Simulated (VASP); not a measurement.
Here is a VASP 6.6.1 calculation.

The input INCAR:

```
SYSTEM = ZnCdS2
ALGO = Fast
EDIFF = 1E-4
EDIFFG = -0.08
ENCUT = 520
GGA = PE
IBRION = 2
ISIF = 3
ISMEAR = 0
KPAR = 4
LASPH = .True.
LCHARG = .False.
LREAL = .False.
LWAVE = .False.
NELM = 60
NSW = 24
PREC = Normal
SIGMA = 0.15
```

KPOINTS

```
k-points
0
Gamma
  5 5 3
  0 0 0
```

Contents of POSCAR:

```
ZnCdS2
1.0
    3.9800000000      0.0000000000      0.0000000000
   -1.9900000000      3.4467811100      0.0000000000
    0.0000000000      0.0000000000      6.5000000000
Zn Cd S
1 1 2
Direct
    0.3333333300      0.6666666700      0.0000000000
    0.6666666700      0.3333333300      0.5000000000
    0.6666666700      0.3333333300      0.8750000000
    0.3333333300      0.6666666700      0.3750000000
```

Potentials or basis: VASP PAW PBE potentials, release 64 (Zn, Cd, S).

The run is started by

```sh
$ cat potpaw_PBE.64/Zn/POTCAR potpaw_PBE.64/Cd/POTCAR potpaw_PBE.64/S/POTCAR > POTCAR
$ mpirun -np 4 vasp_std > vasp.out
```

(1) Estimate the relaxed volume.

(2) Predict the band gap on the k mesh.

Results:

(1) 23.04 Å³/atom.

(2) 1.32 eV, direct.

Timing: the PBE cell relaxation behind this (4 atoms in its input) took 21 s of wall time on 4 MPI ranks of AMD EPYC 9R14 (Zen 4). The host was shared with other jobs, which can slow a run.
